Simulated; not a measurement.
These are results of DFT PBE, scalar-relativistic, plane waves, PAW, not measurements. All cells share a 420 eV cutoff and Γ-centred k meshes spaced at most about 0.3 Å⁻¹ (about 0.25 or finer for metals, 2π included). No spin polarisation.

All energies are static (0 K, no zero-point motion).

**Question.** Order these relaxed structures of Sn₂TeAs₄ by energy, lowest first, with the energy over the lowest of them.
A.

```
CELL_PARAMETERS angstrom
2.03716 1.17615 11.87691
-2.03716 1.17615 11.87691
0.00000 -2.35231 11.87691
ATOMIC_POSITIONS crystal
Sn 0.56945 0.56945 0.56945
Sn 0.43055 0.43055 0.43055
Te 0.00000 0.00000 0.00000
As 0.85401 0.85401 0.85401
As 0.14599 0.14599 0.14599
As 0.71760 0.71760 0.71760
As 0.28240 0.28240 0.28240
```

B.

```
CELL_PARAMETERS angstrom
0.00000 3.96806 7.81070
3.92760 0.00000 7.81070
3.92760 3.96806 0.00000
ATOMIC_POSITIONS crystal
Sn 0.74403 0.74403 0.75597
Sn 0.24403 0.24403 0.25597
Te 0.55720 0.55720 0.44280
As 0.00898 0.69633 0.30367
As 0.93685 0.32956 0.06315
As 0.69633 0.00898 0.99102
As 0.32956 0.93685 0.67044
```

C.

```
CELL_PARAMETERS angstrom
-2.92375 2.92375 5.71900
2.92375 -2.92375 5.71900
2.92375 2.92375 -5.71900
ATOMIC_POSITIONS crystal
Sn 0.25000 0.75000 0.50000
Sn 0.50000 0.50000 0.00000
Te 0.00000 0.00000 0.00000
As 0.47439 0.96830 0.11673
As 0.85157 0.35766 0.88327
As 0.64234 0.52561 0.49391
As 0.03170 0.14843 0.50609
```

**Answer.** B (0 meV/atom), A (36 meV/atom), C (116 meV/atom). Forms: B Fmm2; A R-3m; C I-4. Counting As atoms around Sn and Te (those within 1.25 times the shortest such distance or 1.15 times the sum of covalent radii, 1.27 where that leaves under three): B has Sn 4, Te 2; A has Sn 6, Te 6; C has Sn 4, Te 4. B holds As–As pairs (shortest 2.48 Å) (bonds between like non-metal atoms; other contacts aren't counted). Origin: A and C, invented; B, invented, then shaken at random and relaxed again. Even the lowest of the cells shown lies +0.04 eV/atom against the elements.

Weakly bound directions are ill-defined at this level, which has no dispersion term (Fmm2), and this can change margins and order among such cells. Spin–orbit coupling, which can matter for Te, is left out. Cells relaxed within their symmetry can be saddle points. Some structure types and database cells were kept out of the candidates from the start, so a known form may be missing.
